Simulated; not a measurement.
# Zr2NbN3: competing structures

The calculation used DFT PBE, scalar-relativistic, plane waves, PAW. All cells share a 420 eV cutoff and Γ-centred k meshes spaced at most about 0.3 Å⁻¹ (about 0.25 or finer for metals, 2π included). Spin is collinear in cells that carry moments; the others ran without spin or lost their moments.

Formation energies are uncorrected and refer to the elements' standard structures at the same level (N₂ as a molecule).

These are static total energies at zero pressure. Larger cells and other orderings weren't all tried, so the list isn't exhaustive. Another magnetic order may lie lower.

Invented guesses were relaxed alike, and ends that match in structure, energy and magnetic state were merged. ΔE counts from the first row. Coordination counts N atoms around Nb and Zr (those within 1.25 times the shortest such distance or 1.15 times the sum of covalent radii; a plus sign parts nearer from farther groups; the shortest distance is added where it is long for a bond). The ends were matched against large subsets of the Crystallography Open Database and the Materials Project, so a missing match doesn't prove that a structure is unreported.

```csv
#,reached from,type and space group,atoms,Å³/atom,coordination,ΔE (meV/atom),gap on mesh (eV),moments,in databases
1,Zr2CuSb3 type (P-4m2),P-4m2 (No. 115),6,13.5,"Zr 5, Nb 4",0,0.00,none,no match
2,random cell,P6/mmm (No. 191),6,12.9,"Zr 6, Nb 6",96,0.00,none,no match
3,Er2Mg3Ru type (P4/mmm),P4/mmm (No. 123),6,15.0,"Zr 1+4, Nb 2",231,0.00,none,no match
4,Zr2VCo3 type (R-3m),R-3m (No. 166),6,13.8,"Zr 3, Nb 6",440,0.00,none,no match
5,NdB2Ru3 type (P6/mmm),P6/mmm (No. 191),6,13.8,"Zr 6, Nb 12 from 3.2 Å",582,0.00,"parallel, 1.6 μB",no match
6,random cell,P4/mmm (No. 123),6,17.3,"Zr 4+4, Nb 2",1877,0.00,none,no match
7,random cell,P6/mmm (No. 191),6,19.8,"Zr 6 from 3.5 Å, Nb 6",2691,0.00,none,no match
```

The lowest: Space group P-4m2 (No. 115), tetragonal, a = 3.099 Å, c = 8.431 Å. Zr is surrounded by 5 N at 2.20–2.26 Å, 4 Zr at 3.10 Å, 4 Zr at 3.29 Å, 2 N at 3.36 Å and 2 Nb at 3.36 Å; Nb has 4 N at 2.19 Å, 4 Nb at 3.10 Å and 4 Zr at 3.36 Å; N on a site of symmetry -4m2 is surrounded by 4 Nb at 2.19 Å; around N on a site of symmetry 2mm lie 5 Zr at 2.20–2.26 Å. Its energy over the elements is −1.09 eV/atom. It lies below the elements, which doesn't yet make it stable against other compounds or structures. An observed structure of this formula, if there is one, may be missing.

```
Zr Nb N
1.0
     3.09921    0.00000    0.00000
     0.00000    3.09921    0.00000
     0.00000    0.00000    8.43148
Zr Nb N
2 1 3
Direct
  0.00000 0.50000 0.64589
  0.50000 0.00000 0.35412
  0.00000 0.00000 0.00000
  0.50000 0.50000 0.00000
  0.00000 0.50000 0.37736
  0.50000 0.00000 0.62264
```

The second: Space group P6/mmm (No. 191), hexagonal, a = 5.410 Å, c = 3.061 Å. Zr has 6 N at 2.19 Å, 5 Zr at 3.06–3.12 Å and 6 Nb at 3.48 Å; around Nb lie 6 N at 2.70 Å, 2 Nb at 3.06 Å and 12 Zr at 3.48 Å; N has 4 Zr at 2.19 Å, 4 N at 2.70 Å and 2 Nb at 2.70 Å. Counting N atoms around Nb and Zr, the first has Zr 5, Nb 4 and the second has Zr 6, Nb 6. Cells relaxed within their symmetry can be saddle points.

```
Zr Nb N
1.0
     5.40959    0.00000    0.00000
    -2.70479    4.68484    0.00000
     0.00000    0.00000    3.06055
Zr Nb N
2 1 3
Cartesian
  0.0000 3.1232 0.0000
  2.7048 1.5616 0.0000
  0.0000 0.0000 1.5303
  2.7048 0.0000 1.5303
  -1.3524 2.3424 1.5303
  1.3524 2.3424 1.5303
```

Some types were kept out of the candidates beforehand, so the set may lack a known form.
